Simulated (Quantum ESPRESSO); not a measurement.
# PbS (Fm-3m): phonons against volume, part 2 of 7

Wanted: mode Grüneisen parameters of PbS and a free-energy fit over volumes.

Quantum ESPRESSO 7.5; DFT LDA, scalar-relativistic, plane waves, GBRV ultrasoft pseudopotentials.

So far. Step 2 (Probe on a coarse mesh): The start is under -2.9 GPa at this level and looks like an insulator or semiconductor on this mesh.

The database entry behind the starting cell differs from later determinations by our own check (about 0.1 % short), so it need not match the best structure at ambient conditions.

### Step 3. Finding the static equilibrium

The vibrations must be taken about the equilibrium of this functional, not about the starting cell, so the structure is relaxed.

The input, relax.in:

```
 &control
    calculation='vc-relax',
    prefix='x',
    outdir='./tmp',
    pseudo_dir='./pseudo',
    tprnfor=.true.,
    tstress=.true.,
    forc_conv_thr=2.0d-05,
    etot_conv_thr=1.0d-07,
    nstep=40,
 /
 &system
    ibrav=0,
    nat=2,
    ntyp=2,
    ecutwfc=30.0,
    ecutrho=180.0,
    occupations='smearing',
    smearing='gaussian',
    degauss=0.002,
 /
 &electrons
    conv_thr=1.0d-11,
    mixing_beta=0.7,
    electron_maxstep=100,
 /
 &ions
 /
 &cell
    press_conv_thr=0.1,
 /
ATOMIC_SPECIES
 Pb    207.2000  Pb.upf
 S      32.0600  S.upf
CELL_PARAMETERS angstrom
     0.000000000    2.965750000    2.965750000
     2.965750000    0.000000000    2.965750000
     2.965750000    2.965750000    0.000000000
ATOMIC_POSITIONS crystal
 Pb     0.000000000   0.000000000   0.000000000
 S      0.500000000   0.500000000   0.500000000
K_POINTS automatic
 10 10 10 0 0 0
```

Run with:

```sh
> OMP_NUM_THREADS=1 mpirun -n 4 pw.x -nk 4 -in relax.in > relax.out
```

Output:

```text
[banner, memory and clock lines left out]
Program PWSCF v.7.5

     Message from routine setup:
     using ibrav=0 with symmetry is DISCOURAGED, use correct ibrav instead

     G-vector sticks info

     bravais-lattice index     =            0
     lattice parameter (alat)  =       7.9259  a.u.
     unit-cell volume          =     352.0710 (a.u.)^3
     number of atoms/cell      =            2
     number of atomic types    =            2
     number of electrons       =        20.00
     number of Kohn-Sham states=           14
     kinetic-energy cutoff     =      30.0000  Ry
     charge density cutoff     =     180.0000  Ry
     scf convergence threshold =      1.0E-11
     mixing beta               =       0.7000
     number of iterations used =            8  plain     mixing
     energy convergence thresh.=      1.0E-07
     force convergence thresh. =      2.0E-05
     press convergence thresh. =      1.0E-01
     Exchange-correlation=  SLA  PZ   NOGX NOGC
                           (   1   1   0   0   0   0   0)
     nstep                     =           40

     celldm(1)=   7.925897  celldm(2)=   0.000000  celldm(3)=   0.000000
     celldm(4)=   0.000000  celldm(5)=   0.000000  celldm(6)=   0.000000

     crystal axes: (cart. coord. in units of alat)
               a(1) = (   0.000000   0.707107   0.707107 )
               a(2) = (   0.707107   0.000000   0.707107 )
               a(3) = (   0.707107   0.707107   0.000000 )

     reciprocal axes: (cart. coord. in units 2 pi/alat)
               b(1) = ( -0.707107  0.707107  0.707107 )
               b(2) = (  0.707107 -0.707107  0.707107 )
               b(3) = (  0.707107  0.707107 -0.707107 )

     PseudoPot. # 1 for Pb read from file:
     ./pseudo/Pb.upf
     Pseudo is Ultrasoft + core correction, Zval = 14.0
     Using radial grid of  899 points,  6 beta functions with:
                l(1) =   0
                l(2) =   0
                l(3) =   1
                l(4) =   1
                l(5) =   2
                l(6) =   2
     Q(r) pseudized with  6 coefficients,  rinner =    1.000   1.000   1.000
                                                       1.000   1.000

     PseudoPot. # 2 for S  read from file:
     ./pseudo/S.upf
     Pseudo is Ultrasoft + core correction, Zval =  6.0
     Using radial grid of  907 points,  6 beta functions with:
                l(1) =   0
                l(2) =   0
                l(3) =   1
                l(4) =   1
                l(5) =   2
                l(6) =   2
     Q(r) pseudized with  8 coefficients,  rinner =    1.300   1.300   1.300
                                                       1.300   1.300

     atomic species   valence    mass     pseudopotential
     Pb               14.00   207.20000     Pb( 1.00)
     S                 6.00    32.06000     S ( 1.00)

     48 Sym. Ops., with inversion, found

   Cartesian axes

     site n.     atom                  positions (alat units)
         1        Pb     tau(   1) = (   0.0000000   0.0000000   0.0000000  )
         2        S      tau(   2) = (   0.7071068   0.7071068   0.7071068  )

     number of k points=    47  Gaussian smearing, width (Ry)=  0.0020
                       cart. coord. in units 2pi/alat
        k(    1) = (   0.0000000   0.0000000   0.0000000), wk =   0.0020000
        k(    2) = (   0.0707107   0.0707107  -0.0707107), wk =   0.0160000
        k(    3) = (   0.1414214   0.1414214  -0.1414214), wk =   0.0160000
        k(    4) = (   0.2121320   0.2121320  -0.2121320), wk =   0.0160000
        k(    5) = (   0.2828427   0.2828427  -0.2828427), wk =   0.0160000
        k(    6) = (  -0.3535534  -0.3535534   0.3535534), wk =   0.0080000
        k(    7) = (   0.1414214  -0.0000000   0.0000000), wk =   0.0120000
        k(    8) = (   0.2121320   0.0707107  -0.0707107), wk =   0.0480000
        k(    9) = (   0.2828427   0.1414214  -0.1414214), wk =   0.0480000
        k(   10) = (   0.3535534   0.2121320  -0.2121320), wk =   0.0480000
        k(   11) = (  -0.2828427  -0.4242641   0.4242641), wk =   0.0480000
        k(   12) = (  -0.2121320  -0.3535534   0.3535534), wk =   0.0480000
        k(   13) = (  -0.1414214  -0.2828427   0.2828427), wk =   0.0480000
        k(   14) = (  -0.0707107  -0.2121320   0.2121320), wk =   0.0480000
        k(   15) = (   0.0000000  -0.1414214   0.1414214), wk =   0.0240000
        k(   16) = (   0.2828427  -0.0000000   0.0000000), wk =   0.0120000
[...]
Dense  grid:    14331 G-vectors     FFT dimensions: (  36,  36,  36)

     Smooth grid:     7799 G-vectors     FFT dimensions: (  27,  27,  27)

     Check: negative core charge=   -0.000005

     Initial potential from superposition of free atoms

     starting charge      19.9982, renormalised to      20.0000

     negative rho (up, down):  1.761E-02 0.000E+00
     Starting wfcs are   13 randomized atomic wfcs +    1 random wfcs

     per-process dynamical memory:    28.2 Mb

     Self-consistent Calculation

     iteration #  1     ecut=    30.00 Ry     beta= 0.70
     Davidson diagonalization with overlap
     ethr =  1.00E-02,  avg # of iterations =  3.6

     Threshold (ethr) on eigenvalues was too large:
     Diagonalizing with lowered threshold

     Davidson diagonalization with overlap
     ethr =  5.74E-04,  avg # of iterations =  1.0

     negative rho (up, down):  1.642E-02 0.000E+00

     total energy              =    -188.14754902 Ry
     estimated scf accuracy    <       0.11216533 Ry

     iteration #  2     ecut=    30.00 Ry     beta= 0.70
     Davidson diagonalization with overlap
     ethr =  5.61E-04,  avg # of iterations =  2.0

     negative rho (up, down):  1.695E-02 0.000E+00

     total energy              =    -188.17374021 Ry
     estimated scf accuracy    <       0.10889942 Ry

     iteration #  3     ecut=    30.00 Ry     beta= 0.70
     Davidson diagonalization with overlap
     ethr =  5.44E-04,  avg # of iterations =  2.0

     negative rho (up, down):  1.682E-02 0.000E+00

     total energy              =    -188.19654528 Ry
     estimated scf accuracy    <       0.00057292 Ry

     iteration #  4     ecut=    30.00 Ry     beta= 0.70
     Davidson diagonalization with overlap
     ethr =  2.86E-06,  avg # of iterations =  4.7

     negative rho (up, down):  1.685E-02 0.000E+00

     total energy              =    -188.19668491 Ry
     estimated scf accuracy    <       0.00001388 Ry

     iteration #  5     ecut=    30.00 Ry     beta= 0.70
     Davidson diagonalization with overlap
     c_bands:  1 eigenvalues not converged
     c_bands:  1 eigenvalues not converged
[...]
Smooth grid:     7391 G-vectors     FFT dimensions: (  27,  27,  27)

     Check: negative core charge=   -0.000005

     Initial potential from superposition of free atoms

     starting charge      19.9982, renormalised to      20.0000

[...]
Starting wfcs are   13 randomized atomic wfcs +    1 random wfcs

     per-process dynamical memory:    33.4 Mb

     Self-consistent Calculation

[...]
c_bands:  1 eigenvalues not converged
     c_bands:  1 eigenvalues not converged
     c_bands:  1 eigenvalues not converged
     c_bands:  1 eigenvalues not converged
     c_bands:  1 eigenvalues not converged
     c_bands:  3 eigenvalues not converged
     c_bands:  1 eigenvalues not converged
[...]
total energy              =    -188.19809296 Ry
[...]
iteration #  4     ecut=    30.00 Ry     beta= 0.70
     Davidson diagonalization with overlap
     c_bands:  1 eigenvalues not converged
     ethr =  2.27E-06,  avg # of iterations =  4.2

[...]
total energy              =    -188.19819506 Ry
     estimated scf accuracy    <       0.00000608 Ry

     iteration #  5     ecut=    30.00 Ry     beta= 0.70
     Davidson diagonalization with overlap
     c_bands:  1 eigenvalues not converged
     ethr =  3.04E-08,  avg # of iterations = 11.6

[...]
total energy              =    -188.19820612 Ry
     estimated scf accuracy    <       0.00000127 Ry

     iteration #  6     ecut=    30.00 Ry     beta= 0.70
     Davidson diagonalization with overlap
     c_bands:  1 eigenvalues not converged
     ethr =  6.37E-09,  avg # of iterations =  4.3

     negative rho (up, down):  1.693E-02 0.000E+00

     total energy              =    -188.19820624 Ry
     estimated scf accuracy    <       0.00000014 Ry

     iteration #  7     ecut=    30.00 Ry     beta= 0.70
     Davidson diagonalization with overlap
     ethr =  6.88E-10,  avg # of iterations =  6.3

     negative rho (up, down):  1.693E-02 0.000E+00

     total energy              =    -188.19820633 Ry
     estimated scf accuracy    <          4.4E-09 Ry

     iteration #  8     ecut=    30.00 Ry     beta= 0.70
     Davidson diagonalization with overlap
     c_bands:  1 eigenvalues not converged
     ethr =  2.21E-11,  avg # of iterations =  6.3

     negative rho (up, down):  1.693E-02 0.000E+00

     total energy              =    -188.19820633 Ry
     estimated scf accuracy    <          1.9E-09 Ry

     iteration #  9     ecut=    30.00 Ry     beta= 0.70
     Davidson diagonalization with overlap
     c_bands:  1 eigenvalues not converged
     ethr =  9.59E-12,  avg # of iterations =  3.5

     negative rho (up, down):  1.693E-02 0.000E+00

     total energy              =    -188.19820633 Ry
     estimated scf accuracy    <          7.9E-11 Ry

     iteration # 10     ecut=    30.00 Ry     beta= 0.70
     Davidson diagonalization with overlap
     ethr =  3.95E-13,  avg # of iterations =  6.4

     negative rho (up, down):  1.693E-02 0.000E+00

     total energy              =    -188.19820633 Ry
     estimated scf accuracy    <          8.7E-12 Ry

     iteration # 11     ecut=    30.00 Ry     beta= 0.70
     Davidson diagonalization with overlap
     ethr =  1.00E-13,  avg # of iterations =  2.0

     negative rho (up, down):  1.693E-02 0.000E+00

     End of self-consistent calculation

          k = 0.0000 0.0000 0.0000 (   941 PWs)   bands (ev):

[...]
k = 0.2873 0.1437-0.1437 (   936 PWs)   bands (ev):

[...]
k = 0.3592 0.2155-0.2155 (   929 PWs)   bands (ev):

[...]
k = 0.2873-0.0000 0.0000 (   926 PWs)   bands (ev):

[...]
k = 0.3592 0.0718-0.0718 (   933 PWs)   bands (ev):

[...]
k = 0.4310 0.1437-0.1437 (   926 PWs)   bands (ev):

[...]
k = 0.0000-0.2873 0.2873 (   925 PWs)   bands (ev):

[...]
k = 0.4310-0.0000 0.0000 (   930 PWs)   bands (ev):

[...]
k = 0.5028 0.0718-0.0718 (   937 PWs)   bands (ev):

[...]
k = 0.0000-0.4310 0.4310 (   927 PWs)   bands (ev):

[...]
k = 0.5746-0.0000 0.0000 (   938 PWs)   bands (ev):

[...]
k = 0.0000-0.5746 0.5746 (   951 PWs)   bands (ev):

[...]
k = 0.2873 0.1437-0.0000 (   934 PWs)   bands (ev):

[...]
k = 0.3592 0.2155-0.0718 (   928 PWs)   bands (ev):

[...]
k =-0.2155-0.3592 0.5028 (   938 PWs)   bands (ev):

[...]
k = 0.4310 0.1437-0.0000 (   933 PWs)   bands (ev):

[...]
k =-0.2155-0.5028 0.6465 (   926 PWs)   bands (ev):

[...]
k =-0.1437-0.4310 0.5746 (   935 PWs)   bands (ev):

[...]
k =-0.0718-0.3592 0.5028 (   932 PWs)   bands (ev):

[...]
k = 0.0000-0.2873 0.4310 (   922 PWs)   bands (ev):

    -7.8000  -7.7356  -7.7218  -7.6884  -7.6823  -3.5450   0.6427   5.0520
[...]
k =-0.1437-0.5746 0.7183 (   932 PWs)   bands (ev):

    -7.8798  -7.7498  -7.7028  -7.6686  -7.6619  -3.2159   1.1468   4.4169
[...]
k =-0.0718-0.5028 0.6465 (   939 PWs)   bands (ev):

    -7.8769  -7.7388  -7.7104  -7.6779  -7.6580  -3.0218   0.9137   4.0015
[...]
k = 0.0000-0.4310 0.5746 (   930 PWs)   bands (ev):

    -7.8537  -7.7256  -7.7167  -7.6935  -7.6625  -3.0248   0.6281   4.1193
     5.2981   7.4698  11.3820  13.1122  13.8369  16.1384

          k =-0.7183 0.1437 0.0000 (   944 PWs)   bands (ev):

    -7.9050  -7.7525  -7.6976  -7.6651  -7.6541  -2.9748   1.3174   3.5703
     5.0864   6.0967  12.8265  13.5645  14.4954  15.2403

          k =-0.1437-0.4310 0.7183 (   918 PWs)   bands (ev):

    -7.8500  -7.7250  -7.7235  -7.6898  -7.6622  -3.1185   0.6933   4.6823
     4.7655   7.7002  11.2105  13.3044  13.4875  16.3297

          k =-0.0718-0.3592 0.6465 (   930 PWs)   bands (ev):

    -7.8551  -7.7251  -7.7081  -7.7074  -7.6581  -3.0030   0.6735   4.4377
     4.5551   7.9746  10.9596  13.5007  13.6078  16.6447

          k =-0.7183 0.2873 0.0000 (   936 PWs)   bands (ev):

    -7.8720  -7.7265  -7.7159  -7.6932  -7.6542  -2.9482   0.8793   3.9784
     4.5482   7.6054  11.5453  13.3385  13.9624  16.4114

     the Fermi energy is     9.1449 ev

!    total energy              =    -188.19820633 Ry
     estimated scf accuracy    <          4.3E-14 Ry
     smearing contrib. (-TS)   =      -0.00000320 Ry
     internal energy E=F+TS    =    -188.19820313 Ry

     The total energy is F=E-TS. E is the sum of the following terms:
     one-electron contribution =     -34.23994038 Ry
     hartree contribution      =      30.58262856 Ry
     xc contribution           =     -71.54868909 Ry
     ewald contribution        =    -112.99220222 Ry

     convergence has been achieved in  11 iterations

     negative rho (up, down):  1.693E-02 0.000E+00

     Forces acting on atoms (cartesian axes, Ry/au):

     atom    1 type  1   force =     0.00000000    0.00000000   -0.00000000
     atom    2 type  2   force =     0.00000000    0.00000000   -0.00000000

     Total force =     0.000000     Total SCF correction =     0.000000

     Computing stress (Cartesian axis) and pressure

     negative rho (up, down):  1.693E-02 0.000E+00
          total   stress  (Ry/bohr**3)                   (kbar)     P=        0.02
   0.00000013   0.00000000  -0.00000000            0.02        0.00       -0.00
  -0.00000000   0.00000013  -0.00000000           -0.00        0.02       -0.00
  -0.00000000  -0.00000000   0.00000013           -0.00       -0.00        0.02

     XML data file, charge density, pseudopotentials, collected wavefunctions
```

The job ended after 27 s (4 MPI ranks of Arm Neoverse V1, shared host).

The steps of the relaxation:

| step | energy less that of the first step (eV) | largest force (eV/Å) | volume (Å³) |
| --- | --- | --- | --- |
| 1 | 0.0000 | 0.0000 | 52.17 |
| 2 | -0.0109 | 0.0000 | 51.43 |
| 3 | -0.0202 | 0.0000 | 50.34 |
| 4 | -0.0215 | 0.0000 | 49.74 |
| 5 | -0.0215 | 0.0000 | 49.77 |
| 6 | -0.0215 | 0.0000 | 49.77 |
| 7 | -0.0202 | 0.0000 | 49.77 |

| conventional cell, symmetrised | before | after | change |
| --- | --- | --- | --- |
| a (Å) | 5.931 | 5.839 | -1.6 % |
| b (Å) | 5.931 | 5.839 | -1.6 % |
| c (Å) | 5.931 | 5.839 | -1.6 % |
| volume (Å³/atom) | 26.09 | 24.88 | -4.6 % |

The relaxed structure:

```cif
data_structure
_symmetry_space_group_name_H-M 'P 1'
_symmetry_Int_Tables_number 1
_cell_length_a 4.1288
_cell_length_b 4.1288
_cell_length_c 4.1288
_cell_angle_alpha 60.000
_cell_angle_beta 60.000
_cell_angle_gamma 60.000
_cell_volume 49.77
loop_
_atom_site_label
_atom_site_type_symbol
_atom_site_fract_x
_atom_site_fract_y
_atom_site_fract_z
_atom_site_occupancy
Pb1 Pb 0.00000 0.00000 0.00000 1
S2 S 0.50000 0.50000 0.50000 1
```

This step gave:

```yaml
volume_per_atom: 24.88 Å³
pressure: 0.002 GPa
gap_on_the_k_mesh: 0.05540 eV
```

After the last step pw.x solved the final cell once more on a basis chosen for it, which moves the energy without moving the atoms.

(Part 2 of 7 ends here.)

[Logs are printed without paths, hosts, clocks, repeated set-up lines and the standing remarks that a program may print on its own settings, such as how far it seeks lower states.]

[Hosts, paths, dates, database ids (printed as entryN), source tags and the programs' standing remarks are cut or masked in the printed files.]

[A step with changed settings may run another functional than the one named; its input shows which.]

[Of the runs on displaced cells, only some may be shown.]
